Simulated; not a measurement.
This In2GaAs3 structure is the end of a relaxation. The cell was found from a proposed guess, not taken from experiment.

Computed with an electronic-structure code, DFT PBE, scalar-relativistic, plane waves, PAW. Cutoff 420 eV, Γ-centred mesh, Gaussian smearing, no spin polarisation.

```
In Ga As
1.0
    -2.13168    2.13168    9.10042
     2.13168   -2.13168    9.10042
     2.13168    2.13168   -9.10042
In Ga As
2 1 3
Direct
  0.66287 0.66287 0.00000
  0.33713 0.33713 0.00000
  0.00000 0.00000 0.00000
  0.42485 0.92485 0.50000
  0.07515 0.57515 0.50000
  0.75000 0.25000 0.50000
```

Energies over the elements count from the elements' standard structures at the same level, with no fitted energy shifts.

Problem. Find its symmetry and describe it.

Solution. I-4m2 (No. 119), with In and Ga ordered on zinc blende sites. Conventional cell: a = 4.263 Å, c = 18.201 Å. In is surrounded by 4 As at 2.66 Å; Ga is surrounded by 4 As at 2.53 Å; around As on a site of symmetry 2mm lie 2 Ga at 2.53 Å and 2 In at 2.66 Å; As on a site of symmetry -4m2 has 4 In at 2.66 Å.

Problem. What is its formation energy per atom?

Solution. −0.26 eV/atom. It lies below the elements, which doesn't yet make it stable against other compounds or structures.

Problem. Is it a metal?

Solution. There is no gap on the 10×10×10 mesh, but valence and conduction bands meet within 0.015 eV, so at this level it has a zero gap rather than a metal's Fermi surface.

The last run used a 10×10×10 mesh for its 6-atom cell and Gaussian smearing of 0.10 eV. The zero gap may come from the functional, which often closes small gaps. The reference form of As is held partly by dispersion forces, which this level lacks. A structure relaxed within its symmetry needn't be a true minimum.

Timing: of two of the runs behind this (PBE cell relaxation; inputs of 6 atoms), the shorter took 62 s of wall time and the longer 5.2 min, on one thread of Intel Xeon at 2.7 GHz. Launch command: `dft run input.yaml --threads 1 --pin off --max-ram 2560MiB --backend cpu --events-out ev --progress --plain --runs-dir out`. The hosts were shared, so the times are rough. The program was a development build.
